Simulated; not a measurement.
The calculation used an electronic-structure code, DFT PBE, scalar-relativistic, plane waves, PAW. Plane waves to 420 eV, an 8×8×8 mesh through Γ for the 6-atom cell and 0.02 eV Gaussian smearing; no spin polarisation.

Formation energies are uncorrected and count from the elements' standard states at the same level.

**Question.** Propose a candidate for an orthorhombic semiconductor that holds Cd and 2 more elements, with a gap near 1.8 eV, a formation energy near −0.36 eV/atom and a density near 5.36 g/cm³, in a cell of 6 atoms.

**Answer.** Be2CdTe3, space group Imm2 (No. 44). Be has 4 Te at 2.45–2.50 Å; Cd has 4 Te at 2.82–2.84 Å; Te on a site of symmetry m is surrounded by 3 Be at 2.46–2.50 Å and 1 Cd at 2.84 Å; Te on a site of symmetry mm2 is surrounded by 2 Be at 2.45 Å and 2 Cd at 2.82 Å.

```
Be Cd Te
1.0
    -2.08494    6.30831    3.02312
     2.08494   -6.30831    3.02312
     2.08494    6.30831   -3.02312
Be Cd Te
2 1 3
Cartesian
  2.0849 2.1601 3.0209
  2.0849 -2.1601 3.0209
  0.0000 0.0000 6.0051
  0.0000 2.3315 4.3830
  2.0849 3.9768 1.3599
  2.0849 0.0000 1.8605
```

The volume per atom is 26.51 Å³. The density is 5.36 g/cm³, the formation energy is −0.360 eV/atom and the gap on the 8×8×8 mesh of the 6-atom cell is 1.76 eV.

The structure comes from a proposed guess, relaxed at this level; another structure or a mixture of phases may lie lower. The answer needn't be unique; the calculation gave this one.

Spin–orbit coupling, which can matter for Te, is left out. Kohn–Sham gaps at this level usually fall short of measured ones. The missing spin–orbit coupling can work the other way here. The reference form of Te is held partly by dispersion forces, which this level lacks. Symmetry constrained the relaxation, so the result can be a saddle point.

Run times: of two of the runs behind this (PBE cell relaxation; inputs of 6 atoms), the shorter needed 2.1 min of wall time and the longer 4.5 min, on one thread of Arm Neoverse V2. Launch command: `dft run input.yaml --threads 1 --pin off --max-ram 2560MiB --backend cpu --events-out ev --progress --plain --runs-dir out`. The hosts were shared with other jobs. The program was a development build.
